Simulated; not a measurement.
An input:

```yaml
crystal:
  lattice:
    - [-2.6443099811, 3.0409271091, 1.2936254506]
    - [3.0409271091, -2.6443099811, 1.2936254506]
    - [1.8493711778, 1.8493711778, -0.5672204542]
  atoms:
    - { symbol: Rh, position: [0.0101624413, 0.9898375587, 1.0] }
    - { symbol: Rh, position: [0.7398375587, 0.2601624413, 0.5] }
hamiltonian:
  xc: pbesol
  pseudopotentials:
    kind: paw
    paw:
      Rh: "pseudopotentials/Rh.paw"
basis:
  ecutwfc: 420
  fft_grid_basis: typed
kpoints:
  mp_grid: { grid: [20, 20, 19], shift: [0, 0, 0] }
magnetization:
  spin_polarized: false
scf:
  occupations: { method: fermi_dirac, width: 0.1 }
```

Terminal output

```
Warning: the record states the generating functional pbe (its physics header spells it `PBE`), which answers neither for hamiltonian.xc's functional nor for the pbesol family's — results may be inconsistent (PPs are generated against a specific XC)
Engine: dft, x86_64-unknown-linux-gnu
Pseudopotentials: kind: paw
Pseudopotential: Rh, paw, valence charge 17, recommended cutoff 420 eV (normal) 
Functional definition: PBEsol
  exchange = pbesol_x
  correlation = pbesol_c
Crystal: 2 atoms, lattice volume = 28.482 Å³
Basis set: ecut = 420 eV, 561 PW (Γ)
Bands: 21, of which v1, the nominal top of the filled ones, is band 17 counted from 1 (16 counted from 0)
Symmetry: 4 space group operations
Space group: C2/c (ITA 15), of the structure as read, at distance tolerance 3.1e-5 Å
k-points: 2001 of 7600
Non-local potential: Rh, projectors of the file, l = 0: 3, l = 1: 2, l = 2: 2, l = 3: 1
PAW form: soft (Blöchl's): semilocal exchange-correlation on the pseudo side does not see the compensation charge
PAW frozen core: Rh, regenerated for the run's functional, and the local potential with it (the file was generated under x = pbe(κ = 0.804, μ = 0.2195149727645171), c = pbe(β = 0.06672455060314922))
PAW one-centre angular grid: Rh, 590 points (default); XC on 64 Gauss nodes
Initial density: superposition of atomic densities (neutral atoms: chi_scale 0, normalization atom), corrected by the library's trained network
Initial wavefunctions: pseudopotential atomic-orbital guess
Functional: x = pbesol(κ = 0.804, μ = 0.12345679012345678), c = pbesol(β = 0.046)
SCF iter   1: F=—  HF=-12677.062523 eV  |F-HF|=—  |Δ(HF+E_count)|=         —  Δρ=1.55e-2  dr2=2.93e-2  ethr=1.77e-3  ⟨swp⟩=4.8  Hψ=165265  notcnv=0
SCF iter   2: F=—  HF=-12677.057691 eV  |F-HF|=—  |Δ(HF+E_count)|=   4.83e-3  Δρ=7.41e-3  dr2=6.99e-3  ethr=8.61e-5  ⟨swp⟩=1.8  Hψ=72269  notcnv=0
SCF iter   3: F=—  HF=-12677.055534 eV  |F-HF|=—  |Δ(HF+E_count)|=   2.16e-3  Δρ=6.94e-4  dr2=4.90e-5  ethr=2.05e-5  ⟨swp⟩=2.0  Hψ=59610  notcnv=0
SCF iter   4: F=—  HF=-12677.055561 eV  |F-HF|=—  |Δ(HF+E_count)|=   2.75e-5  Δρ=2.97e-4  dr2=4.99e-5  ethr=1.44e-7  ⟨swp⟩=2.0  Hψ=72835  notcnv=0
SCF iter   5: F=—  HF=-12677.055548 eV  |F-HF|=—  |Δ(HF+E_count)|=   1.37e-5  Δρ=7.95e-5  dr2=7.35e-7  ethr=1.44e-7  ⟨swp⟩=2.0  Hψ=60057  notcnv=0
SCF iter   6: F=-12677.055548 eV  HF=-12677.055548 eV  |F-HF|=5.86e-9  |Δ(HF+E_count)|=   9.44e-8  Δρ=1.43e-5  dr2=2.01e-8  ethr=2.94e-10  ⟨swp⟩=3.0  Hψ=102254  notcnv=0
SCF 1 converged in 6 iterations: F = -12677.055548 eV  dr2 = 2.01e-8
SCF converged after 6 iterations
Free energy (F): -12677.055548 eV
Harris-Foulkes:  -12677.055548 eV  (|F-HF|=5.86e-9)
Internal energy: -12676.970472 eV  (E = F + TS)
E sigma→0 (E₀):  -12677.013010 eV
Entropy (-TS):   -0.085075 eV (-42.538 meV/atom)
Fermi energy:    21.297348 eV
--- Per-component energies (eV) ---
  E_band       = -206.147255
  E_kinetic    = 1147.114883
  E_local      = -3308.097378  (includes V_loc(G=0)·N_el)
  E_nonlocal   = 713.829535
  E_hartree    = 1170.294978
  E_xc         = -440.981067
  E_vxc        = -555.615166  (∫ρ·V_xc dr)
  E_paw        = -7048.096539  (= ΣΔE_a)
  E_vpaw       = -543.964742  (= ΣTr[D̂ρ^β])
  E_aug_tail   = 0.001623  (compensation charges beyond the density's cutoff)
  E_ewald      = -4911.588907
  E_core_change = 0.552399  (= ΣΔE_core)
  E_smearing   = -0.085075  (= −TS)
  E_closure    = -0.000000  (closes the sum)
  Σ components = -12677.055548   (vs F -12677.055548, Δ=0.00e0)
```

Command:

```sh
dft run input.yaml --threads 2 --pin off --max-ram 5120MiB --backend cpu --events-out ev --progress --plain --runs-dir out
```

On 2 threads of AMD EPYC 7R43 64-Core Processor (Zen 3) (shared host) this took about 26 s of wall time and 50 s of CPU time.
